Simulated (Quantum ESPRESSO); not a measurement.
# FeO2 in Quantum ESPRESSO: the effect of magnetic state

Crystal: FeO2.

```xyz
3
Lattice="1.4583 0.8419 4.4088 -1.4583 0.8419 4.4088 0.0000 -1.6838 4.4088" Properties=species:S:1:pos:R:3 pbc="T T T"
Fe    0.0000    0.0000    0.0000
O     0.0000    0.0000    3.3331
O     0.0000    0.0000    9.8934
```

The cell was built by a generator and needn't be a form met in nature.

Alike in all runs:

```yaml
Program: Quantum ESPRESSO 7.5
Task: single point
Functional: PBE
Potentials_or_basis: GBRV 1.5 PBE
Cutoff: 762 eV
Density_cutoff: 6095 eV
k_mesh: 5 × 5 × 5
Occupations: gaussian, width 0.05 eV
Hubbard_terms: Fe d U = 2 eV
```

Q: One run gave: largest force 1.39 eV/Å. Which magnetic state did it use?
A. nm_spin
B. nm
C. fm

A: C.

```csv
magnetic state,spin,starting moments,fixed moment,largest force (eV/Å)
nm,no spin polarisation,-,-,2.70
nm_spin,"collinear spin, zero start","[0.0, 0.0, 0.0] μB",0 μB,2.70
fm,"collinear spin, ferromagnetic start","[4.0, 0.0, 0.0] μB",-,1.39
```

Caveats: all runs use coarse meshes; forces of over 1 eV/Å show positions far from the minimum, so gaps and moduli don't describe the material at rest; U without spin polarisation on a metal has little footing (some runs); the total moment is fixed, so each spin has its own Fermi level (some runs); a cell with one magnetic atom can't hold antiferromagnetic order, which such compounds often take (some runs).

Run times: 3 timed runs behind this (PBE+U single point; inputs of 3 atoms) took 64 s to 2.1 min of wall time each, on 2 MPI ranks of Arm Neoverse V1. The hosts were shared with other jobs, which can slow a run.
